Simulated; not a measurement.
## Structures of GaSi3: which is lowest?

Plane-wave DFT with scalar-relativistic PAW potentials, cutoff 420 eV, Γ-centred meshes chosen by cell and gap, Gaussian smearing with energies taken to zero width. Every cell was relaxed (cell and atoms) in a run of its own, within the symmetry of its start. Functional: PBE.

Relaxed structures (starts from databases or built by putting these elements on another compound's sites):
A. Pm-3m, 4 atoms in the computed cell, a = 3.974 Å; sites (symmetry × multiplicity) Ga m-3m × 1, Si 4/mm.m × 3; start: built
B. P6_3/mmc, 8 atoms in the computed cell, a = 5.514 Å, c = 4.766 Å; sites (symmetry × multiplicity) Ga -6m2 × 2, Si mm2 × 6; start: built
C. Pm-3n, 8 atoms in the computed cell, a = 5.056 Å; sites (symmetry × multiplicity) Ga m-3. × 2, Si -4m.2 × 6; start: built

Question: Rank them by energy. Could pressure change the order?

Answer:
```tsv
structure	group	E − E(lowest) (meV/atom)	V (Å³/atom)	gap on mesh (eV)
B	P6_3/mmc	0.0	15.68	0.00
A	Pm-3m	23.8	15.69	0.00
C	Pm-3n	90	16.15	0.00
```

B is lowest, 24 meV/atom under A. The two lowest differ in volume by under 3 %, too little for a first-order estimate of what pressure does to that pair (other pairs aren't weighed here); with rigid cells even 3 % in favour of the higher one would need about 8 GPa. Other structures may lie lower than all of these, and vibrations aren't counted.

Cost: 3 timed runs behind this (PBE cell relaxation; inputs of 4 to 8 atoms) took 23 s to 5.8 min of wall time each, on one thread of Arm Neoverse V1. Launch command: `dft run input.yaml --threads 1 --pin off --max-ram 2560MiB --backend cpu --events-out ev --progress --plain --runs-dir out`. The hosts were shared, and the program was a development build.
